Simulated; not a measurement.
**YBeGe, relaxation**

input.yaml:

```yaml
crystal:
  lattice:
    - [3.87177245, 0.01639576, 0.0036335]
    - [1.9147561, -4.87873238, -0.06441638]
    - [-0.00517148, -0.07314345, -5.46908993]
  atoms:
    - { symbol: "Y", position: [0.299888, 0.39982, 0.756915] }
    - { symbol: "Y", position: [0.705471, 0.592537, 0.263617] }
    - { symbol: Ge, position: [0.576106, 0.805709, 0.743738] }
    - { symbol: Ge, position: [0.382312, 0.216984, 0.260521] }
    - { symbol: Be, position: [0.992958, 0.992957, 0.015601] }
    - { symbol: Be, position: [0.006447, 0.002109, 0.482456] }
kpoints:
  mp_grid: { grid: [5, 4, 4], shift: [0.5, 0.0, 0.0] }
magnetization:
  spin_polarized: false
scf:
  occupations: { method: fermi_dirac }
  lower_state_search: "off"
hamiltonian:
  pseudopotentials: { kind: paw }
  xc: r2scan
basis:
  ecutwfc: 500
  fft_grid_basis: typed
relax:
  max_steps: 80
  f_tol: 0.03
output:
  forces: true
  stress: true
  eigenvalues: true
  populations: true
  elf: true
  write_potential: true
  volumetric_format: npy
  dos:
    e_range: [-12, 8]
    de: 0.05
    projected: { site_lists: { Be: [Be], Ge: [Ge], "Y": ["Y"] } }
  bader: false
checkpoint:
  read: saved_state
```

The command:

```bash
dft run input.yaml --threads 2 --pin off --max-ram 3584MiB --backend cpu --events-out ev --progress --plain --runs-dir out
```

Origin of the cell: a known structure type with other elements, at an estimated volume, so it need not be a known compound.

The smearing width isn't typed, so it takes its default of 0.1 eV.

The saved state is a converged single point of the same cell.

Steps:

```csv
step,ΔF (meV/atom),max force component (eV/Å),SCF iterations,step was
1,0.0,2.156,6,accepted
2,-32.2,1.416,7,accepted
3,-57.0,0.085,6,accepted
4,-57.8,0.015,7,accepted
```

Step 1, with forces in eV/Å:

```xyz
6
Lattice="3.872 0.016 0.004 1.915 -4.879 -0.064 -0.005 -0.073 -5.469" Properties=species:S:1:pos:R:3:forces:R:3 pbc="T T T" step=1
Y     1.923   -2.001   -4.164   -0.409    0.732   -0.219
Y     3.865   -2.899   -1.477   -0.233   -1.791    0.785
Ge    3.769   -3.976   -4.117    0.475   -1.039   -0.491
Ge    1.894   -1.071   -1.437    0.217    2.156    0.119
Be    5.746   -4.829   -0.146    0.125   -0.106   -0.035
Be    0.027   -0.045   -2.639   -0.176    0.048   -0.159
```

Step 2, with forces in eV/Å:

```xyz
6
Lattice="3.872 0.016 0.004 1.915 -4.879 -0.064 -0.005 -0.073 -5.469" Properties=species:S:1:pos:R:3:forces:R:3 pbc="T T T" step=2
Y     1.886   -1.940   -4.195    0.070   -0.757    0.577
Y     3.849   -3.056   -1.363   -0.068    1.416   -0.828
Ge    3.806   -4.069   -4.170    0.106    0.545    0.494
Ge    1.904   -0.894   -1.428    0.054   -0.969   -0.244
Be    5.768   -4.840   -0.150   -0.008   -0.199    0.063
Be    0.011   -0.024   -2.673   -0.153   -0.036   -0.062
```

Step 3, with forces in eV/Å:

```xyz
6
Lattice="3.872 0.016 0.004 1.915 -4.879 -0.064 -0.005 -0.073 -5.469" Properties=species:S:1:pos:R:3:forces:R:3 pbc="T T T" step=3
Y     1.902   -1.996   -4.159   -0.019   -0.057   -0.044
Y     3.838   -2.957   -1.413    0.015    0.049    0.065
Ge    3.839   -4.058   -4.132    0.046   -0.011   -0.062
Ge    1.902   -0.904   -1.441   -0.026   -0.036    0.085
Be    5.765   -4.887   -0.146   -0.009    0.073    0.023
Be   -0.022   -0.020   -2.690   -0.007   -0.017   -0.068
```

Step 4, with forces in eV/Å:

```xyz
6
Lattice="3.872 0.016 0.004 1.915 -4.879 -0.064 -0.005 -0.073 -5.469" Properties=species:S:1:pos:R:3:forces:R:3 pbc="T T T" step=4
Y     1.904   -2.004   -4.157    0.001    0.001    0.013
Y     3.836   -2.950   -1.415    0.000   -0.003   -0.010
Ge    3.851   -4.060   -4.146   -0.002    0.006    0.013
Ge    1.892   -0.898   -1.424    0.003   -0.006   -0.015
Be    5.764   -4.871   -0.106   -0.001    0.001    0.013
Be   -0.023   -0.039   -2.733   -0.001    0.002   -0.014
```

| Property | Result |
| --- | --- |
| Free energy lowered by | 57.8 meV/atom |
| Final pressure | 5.34 GPa |
| Relaxation steps listed | 4 |

Caveats: the SCF threshold is looser than advised for a stress; the k mesh is coarse if the cell is a metal.

The run took 110 s on 2 threads of Intel(R) Xeon(R) Platinum 8259CL CPU @ 2.50GHz (Skylake/Cascade Lake) (shared host), peak memory 0.71 GiB, from a saved density.
